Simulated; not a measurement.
# Strain and the gap of LuN (rocksalt)

Rocksalt LuN, relaxed with r2SCAN in a plane-wave code. The symmetry is Fm-3m (No. 225, cubic); a = 4.738 Å in the conventional setting, 13.29 Å³ an atom. Lu has 6 N at 2.37 Å; N has 6 Lu at 2.37 Å.

The axes x, y and z are those of this cell:
```
CELL_PARAMETERS angstrom
0.00000 2.36891 2.36891
2.36891 0.00000 2.36891
2.36891 2.36891 0.00000
ATOMIC_POSITIONS crystal
Lu 0.00000 0.00000 0.00000
N 0.50000 0.50000 0.50000
```

Unstrained: The HSE06 gap is indirect, 0.847 eV (Γ to X), below the direct gap of 1.582 eV at X. Meshes: HSE06 6×6×6. Strains are changes of length per length. After each strain the atoms were relaxed again with r2SCAN within the symmetry that the strain leaves, so tilts or polar shifts that break it weren't tested; points keep the names that they have in the unstrained zone. Calculated for a static, non-magnetic cell.

Changes of the least gap in eV (an overlap counts as a negative gap):
```
                                                                    strain  volume change (%)  space group   HSE06
                                        biaxial -4.84 % in x and y, z held               -9.4       I4/mmm  -0.547
                                              uniaxial +4.61 % along [111]               +4.6         R-3m  +0.055
epitaxial +4.12 % in the plane normal to [111], free normal strain -1.73 %               +6.5         R-3m  +0.012
```

Biaxial -4.84 % in x and y, z held. HSE06: the gap goes from 0.847 to 0.300 eV (-0.547 eV); with HSE06 the top three valence levels at Γ, degenerate before, become 2+1 from the top over 259 meV.

Uniaxial +4.61 % along [111], other directions held. HSE06: the gap goes from 0.847 to 0.902 eV (+0.055 eV); with HSE06 the top three valence levels at Γ, degenerate before, become 2+1 from the top over 219 meV.

Epitaxial +4.12 % in the plane normal to [111], free normal strain -1.73 %. HSE06: the gap goes from 0.847 to 0.859 eV (+0.012 eV); with HSE06 the top three valence levels at Γ, degenerate before, become 1+2 from the top over 246 meV.

Spin-orbit coupling is left out.

The meshes of the hybrids are coarse, so their gaps aren't converged to the digits shown.

The splittings at Γ are without spin-orbit coupling, which regroups them where it is of like size or larger.

Time and hardware: 4 timed runs behind this (HSE06 single point; inputs of 2 atoms) needed 58 s to 3.1 min of wall time each, on 2 to 4 threads (processor not recorded). Launch command of the longest: `dft run input.yaml --threads 2 --pin off --max-ram 2211MiB --backend cpu --events-out ev --progress --plain --runs-dir out`. The program was a development build.
